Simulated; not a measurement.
**LiIn$_{2}$Ni, single run**

Launch command:

```bash
dft run input.yaml --threads 1 --pin off --max-ram 2560MiB --backend cpu --events-out ev --progress --plain --runs-dir out
```

Input:

```yaml
crystal:
  lattice:
    - [-0.11784, 3.186533, 3.127791]
    - [3.003845, -0.066936, 3.076887]
    - [3.004257, 3.136041, -0.067348]
  atoms:
    - { symbol: In, position: [0.316479, 0.257782, 0.223511] }
    - { symbol: Ni, position: [0.788485, 0.790054, 0.664792] }
    - { symbol: Li, position: [0.943628, 0.066328, 0.015596] }
    - { symbol: In, position: [0.488421, 0.541035, 0.464353] }
kpoints:
  mp_grid: { grid: [5, 5, 5], shift: [0.0, 0.0, 0.0] }
magnetization:
  spin_polarized: true
scf:
  occupations: { method: fermi_dirac }
  algorithm: direct_min
hamiltonian:
  pseudopotentials: { kind: paw }
  xc: pbe
basis:
  ecutwfc: 420
output:
  forces: true
  stress: true
  eigenvalues: true
```

Origin of the cell: a cell with a point defect, so it need not be a known compound.

The smearing width isn't typed, so it takes its default of 0.1 eV.

Output (shortened):

```
Pseudopotentials: kind: paw
Pseudopotential: In, paw, valence charge 13, recommended cutoff 420 eV (normal), In.paw
Pseudopotential: Ni, paw, valence charge 18, recommended cutoff 420 eV (normal), Ni.paw
Pseudopotential: Li, paw, valence charge 3, recommended cutoff 420 eV (normal), Li.paw
Functional definition: PBE
  exchange = pbe_x(kappa = kappa, mu = beta*pi^2/3)
  correlation = pbe_c(beta = beta)
Crystal: 4 atoms, lattice volume = 61.330 Å³
Basis set: ecut = 420 eV, 1205 PW (Γ), exchange–correlation on 60×60×60 points (8 copies of the dense FFT grid, shifted against one another)
Bands: 29, of which v1, the nominal top of the filled ones, is band 24 counted from 1 (23 counted from 0)
Symmetry: 1 space group operations
Space group: P1 (ITA 1), of the structure as read, at distance tolerance 3.9e-5 Å
[… 8 lines left out …]
Initial density: superposition of atomic densities (chi_scale 0.1, normalization cell, long waves kept (reshape's long-wave potential 0.00 eV rms))
Functional: x = pbe(κ = 0.804, μ = 0.219515), c = pbe(β = 0.066725)
SCF iter   1: F=—  HF=-17240.839412 eV  Δρ=7.46e-2  dr2=1.25e1  dr2_m=0.00e0  M=0.000 μB ∫|m|=0.000 μB
SCF iter   2: F=—  HF=-17239.278048 eV  Δρ=1.99e-2  dr2=1.02e0  dr2_m=0.00e0  M=0.000 μB ∫|m|=0.000 μB  defer=30
SCF iter   3: F=—  HF=-17238.938961 eV  Δρ=6.83e-3  dr2=6.28e-2  dr2_m=0.00e0  M=0.000 μB ∫|m|=0.000 μB  defer=14
SCF iter   4: F=—  HF=-17238.929165 eV  Δρ=9.56e-4  dr2=3.62e-3  dr2_m=0.00e0  M=0.000 μB ∫|m|=0.000 μB  defer=22
SCF iter   5: F=—  HF=-17238.928839 eV  Δρ=1.74e-4  dr2=4.36e-5  dr2_m=0.00e0  M=0.000 μB ∫|m|=0.000 μB  defer=2
SCF iter   6: F=—  HF=-17238.928880 eV  Δρ=3.03e-5  dr2=1.56e-6  dr2_m=0.00e0  M=0.000 μB ∫|m|=0.000 μB
SCF iter   7: F=—  HF=-17238.928880 eV  Δρ=8.13e-6  dr2=1.13e-7  dr2_m=0.00e0  M=0.000 μB ∫|m|=0.000 μB
SCF iter   8: F=-17238.928880 eV  HF=-17238.928880 eV  Δρ=1.16e-6  dr2=1.94e-9  dr2_m=0.00e0  M=0.000 μB ∫|m|=0.000 μB
SCF iter   9: F=-17238.928880 eV  HF=-17238.928880 eV  Δρ=1.10e-6  dr2=1.78e-9  dr2_m=0.00e0  M=0.000 μB ∫|m|=0.000 μB
SCF 1 converged in 9 iterations: F = -17238.928880 eV  dr2 = 1.78e-9
SCF converged after 9 iterations
Magnetization: 0.0000 μB (23.5000 up, 23.5000 down)
Absolute magnetization: 0.0000 μB (∫|ρ↑−ρ↓|)
Spin contamination: 0.0000 ħ² per cell (⟨S²⟩ above its minimum at these occupations)
Per-site moments (μB) at R_I (Å): [(0.0, 0.957855), (0.0, 0.978955), (0.0, 0.957855), (0.0, 1.010866)]
Free energy (F): -17238.928880 eV
Harris-Foulkes:  -17238.928880 eV  (|F-HF|=1.95e-9)
Internal energy: -17238.875569 eV  (E = F + TS)
E sigma→0 (E₀):  -17238.902224 eV
Entropy (-TS):   -0.053311 eV (-13.328 meV/atom)
Fermi energy:    13.322141 eV
--- Per-component energies (eV) ---
  E_band       = -401.199575
  E_kinetic    = 803.840480
  E_local      = -6514.984470  (includes V_loc(G=0)·N_el)
  E_nonlocal   = 1344.731214
  E_hartree    = 2726.364570
  E_xc         = -530.240987
  E_vxc        = -327.432579  (∫ρ·V_xc dr)
  E_paw        = -9968.706579  (= ΣΔE_a)
  E_vpaw       = -1160.087001  (= ΣTr[D̂ρ^β])
  E_aug_tail   = 0.000580  (compensation charges beyond the density's cutoff)
  E_ewald      = -5099.880376
  E_smearing   = -0.053311  (= −TS)
  Σ components = -17238.928880   (vs F -17238.928880, Δ=0.00e0)
--- Forces (eV/Å), atoms counted from 1 ---
  atom   1  In     0.118511    -2.962509    -1.949412
  atom   2  Ni     0.589819     0.123761    -0.399455
  atom   3  Li    -1.372272     0.566735     1.031988
  atom   4  In     0.663937     2.272012     1.316883
  max |Σ_I F_I| component: 5.10e-6 eV/Å
--- Stress (GPa, compression-positive) ---
       19.244948       3.831892       7.850364
        3.831892      17.939086       4.276906
        7.850364       4.276906      18.821486
  P = ⅓ Tr σ = 18.6685 GPa (186.685 kbar)
```

Caveats: no moments, though an odd count or open d shells may carry them; spin is on but no moment was typed; the k mesh is coarse if the cell is a metal.

Time: 3.5 min on 1 thread of Arm Neoverse V1, with other jobs on the host, peak memory 0.7 GiB, from the program's own first density.
